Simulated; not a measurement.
From the elastic tensor of GaIr to moduli and sound speeds

All numbers below come from an electronic-structure code, DFT PBE, scalar-relativistic, plane waves, PAW. Settings: 420 eV plane-wave cutoff, Γ-centred 20×20×20 mesh, Fermi-Dirac smearing of 0.15 eV. No spin polarisation.

Space group Pm-3m (No. 221), cubic, a = 3.058 Å. Around Ga lie 8 Ir at 2.65 Å and 6 Ga at 3.06 Å; Ir is surrounded by 8 Ga at 2.65 Å and 6 Ir at 3.06 Å.

The cell has the caesium chloride type, in a space group that the Crystallography Open Database lists for this formula; it was reached from a generator's guess. In a metal, frequencies and elastic constants depend on the k mesh and the smearing, soft modes and shear constants most. Spin–orbit coupling is left out, which matters for heavy elements.

Relaxed-ion constants (GPa, on the Cartesian axes of the calculation):
```
246.7 200.3 200.3   0.0   0.0   0.0
200.3 246.7 200.3   0.0   0.0   0.0
200.3 200.3 246.7   0.0   0.0   0.0
  0.0   0.0   0.0  62.0   0.0   0.0
  0.0   0.0   0.0   0.0  62.0   0.0
  0.0   0.0   0.0   0.0   0.0  62.0
```

Density 15.217 g/cm³; 2 atoms in 28.58 Å³.

With S = C⁻¹: B_V = (C11+C22+C33+2(C12+C13+C23))/9, G_V = (C11+C22+C33−C12−C13−C23+3(C44+C55+C66))/15, 1/B_R = S11+S22+S33+2(S12+S13+S23), 15/G_R = 4(S11+S22+S33−S12−S13−S23)+3(S44+S55+S66); Hill is their mean. Then v_l = √((B+4G/3)/ρ), v_t = √(G/ρ), v_m = [(2/v_t³+1/v_l³)/3]^(−1/3) and Θ = (ħ/k_B)·v_m·(6π²n/V)^(1/3) for n atoms in the volume V; E = 9BG/(3B+G), ν = (3B−2G)/(2(3B+G)) and A^U = 5G_V/G_R + B_V/B_R − 6.

```json
{"Bulk modulus, Voigt / Reuss / Hill": "215.8 / 215.8 / 215.8 GPa", "Shear modulus, Voigt / Reuss / Hill": "46.5 / 37.2 / 41.8 GPa", "Young's modulus": "118 GPa", "Poisson ratio": "0.409", "Pugh ratio B/G": "5.16 (over 1.75, the rule of thumb for ductile)", "Universal anisotropy index": "1.26", "Longitudinal and transverse sound speeds": "4224 and 1658 m/s", "Debye temperature from the mean sound speed": "231 K"}
```

Run time: the PBE elastic-constant run behind this (2 atoms in its input) took 7 min of wall time on one thread of Intel Xeon at 2.5 GHz (Skylake/Cascade Lake), with a peak memory of 0.89 GiB. Launch command: `dft run input.yaml --threads 1 --pin off --max-ram 2560MiB --backend cpu --events-out ev --progress --plain --runs-dir out`. The host was shared, so the time is rough. The program was a development build.
